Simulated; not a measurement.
A series in volume per atom on Ge

All results are calculated. Periodic Kohn-Sham DFT of a crystal at fixed atoms; pressure and stress are positive in compression; the energy is the free energy less that of spherical unpolarised free atoms; site moments are those in the method's own spheres, positive along +z.

Cell of the first row (space group P6_3/mmc, No. 194):
```
CELL_PARAMETERS angstrom
2.91570 0.00000 0.00000
-1.45790 2.52510 0.00000
0.00000 0.00000 4.95120
ATOMIC_POSITIONS crystal
Ge 0.33333 0.66667 0.25000
Ge 0.66667 0.33333 0.75000
```

Settings of every row: method all-electron LAPW; functional PBE; relativity scalar; k mesh 15x15x8; filling fermi-dirac; smearing width 0.05 eV; basis error target 0.5 meV/atom; nucleus gaussian.

Atom start moment: 0 on all atoms.

Limits: the cell comes from a prototype or a list of computed structures and needn't be the stable phase.

| row | volume per atom (Å³) | energy less free atoms (eV/atom) | pressure (GPa) |
| --- | --- | --- | --- |
| 1 | 18.227 | -4.1689 | 4.578 |
| 2 | 18.798 | ? | ? |
| 3 | 19.38 | -4.1846 | 0.022 |
| 4 | 19.961 | -4.1813 | -1.79 |
| 5 | 20.543 | -4.1719 | -3.339 |

Question: what energy less free atoms and pressure should row 2 give?

Worked fit of energy less free atoms. Take u = (V_r/V)^(2/3) − 1 with V_r = 19.67 Å³ an atom, which is twice the finite (Eulerian) strain; such expansions in the strain, on which the Birch-Murnaghan equation of state is built, carry the rest volume and the bulk modulus. The shown rows have u = 0.05211, 0.00995, -0.00974, -0.02854. Least squares give energy less free atoms = −4.18378 − 0.168 × u + 8.703 × u² eV/atom; a straight line predicts inner rows, each left out in turn, worse (root mean square 0.0086 against 3.3e-05 eV/atom). All shown rows lie on it to the printed digit. Its lowest point lies at u = 0.0097, or V = 19.39 Å³ an atom, and the curvature there gives the bulk modulus at fixed shape and fractions, B = (4/9)(1 + u)² E″(u)/V = 65.2 GPa. Letting shape and atoms relax would as a rule lower it, by much in layered, chain or molecular crystals. The withheld row has u = 0.03069, so the fit gives −4.18378 − 0.168 × (0.03069) + 8.703 × (0.03069)² = -4.1807 eV/atom.

The calculation gave -4.1808 eV/atom. The fit lies 0.0001 eV/atom (0.64 % of the column's range) above it, one unit of the last digit.

Worked fit of pressure. Take u = (V_r/V)^(2/3) − 1 with V_r = 19.67 Å³ an atom, which is twice the finite (Eulerian) strain; such expansions in the strain, on which the Birch-Murnaghan equation of state is built, carry the rest volume and the bulk modulus. The shown rows have u = 0.05211, 0.00995, -0.00974, -0.02854. Least squares give pressure = −0.9188 + 92.106 × u + 256.67 × u² GPa; a straight line predicts inner rows, each left out in turn, worse (root mean square 0.25 against 0.0031 GPa). The rows lie off it by 0.000, -0.001, 0.002, -0.001. The pressure vanishes at u = 0.0097, or V = 19.39 Å³ an atom, and there the bulk modulus at fixed shape and fractions is B = −V dP/dV = (2/3)(1 + u) dP/du = 65.4 GPa. Letting shape and atoms relax would as a rule lower it, by much in layered, chain or molecular crystals. The withheld row has u = 0.03069, so the fit gives −0.9188 + 92.106 × (0.03069) + 256.67 × (0.03069)² = 2.150 GPa.

The calculation gave 2.138 GPa. The fit lies 0.012 GPa (0.15 % of the column's range) above it; its largest miss of a shown row is 0.002 GPa.

Cost: 5 timed runs behind this (inputs of 2 atoms) took 41 to 54 s of wall time each (median 41 s), on one thread of Arm Neoverse N1. Launch command: `dft run input.yaml --threads 1 --pin off --max-ram 2048MiB --backend cpu --events-out ev --progress --plain --runs-dir out`. The hosts were shared, so the times are rough. The program was a development build.
